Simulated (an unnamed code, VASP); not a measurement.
**One calculation of BN, two programs**

```
CELL_PARAMETERS angstrom
2.55453 0.00000 0.00000
-1.27727 2.21229 0.00000
0.00000 0.00000 4.22450
ATOMIC_POSITIONS crystal
B 0.33333 0.66667 0.31269
B 0.66667 0.33333 0.81269
N 0.66667 0.33333 0.18731
N 0.33333 0.66667 0.68731
```

Alike in both runs: functional PBE; k mesh 12 × 12 × 6; occupations gaussian, width 0.02 eV; no spin polarisation.

The unnamed code relaxed the structure, and its values are those at the end. VASP's run is a single point on that final structure, the one shown.

|  | VASP | unnamed code |
| --- | --- | --- |
| version | VASP 6.6.1 | unnamed code |
| potentials or method | VASP PAW PBE potentials, release 64 (B, N) | scalar-relativistic, plane waves, PAW |
| plane-wave cutoff (eV) | 520 | 420 |
| valence electrons in the cell | 16 | 16 |

VASP gave:

```
gap on the k mesh at the Fermi level (eV) : 5.21
least direct gap on the mesh (eV)         : 8.24
pressure (GPa)                            : 0.2
```

Task: Estimate the unnamed code's values.

Result: gap on the k mesh at the Fermi level (eV): 5.23; least direct gap on the mesh (eV): 8.25; pressure (GPa): 0.0.

With one functional, cell and mesh, what is left measures potentials, basis and numerics.

A k mesh can miss the band edges. PBE gaps usually lie below the measured ones, often by a third to a half.

How long it took:

|  | unnamed code | VASP |
| --- | --- | --- |
| wall time | 4.4 s | not given |
| run on | 1 thread | 1 core |
| processor | Arm Neoverse V2 | Intel Xeon Platinum 8259CL (Skylake/Cascade Lake) |
| launch command | `dft run input.yaml --threads 1 --pin off --max-ram 2560MiB --backend cpu --events-out ev --progress --plain --runs-dir out` | `mpirun -np 1 vasp_std > vasp.out` |

Each run was timed once on a host shared with other jobs, which can slow it. The unnamed code's time covers its whole relaxation, of 2 steps. The unnamed code was a development build. These times show the scale of the cost.
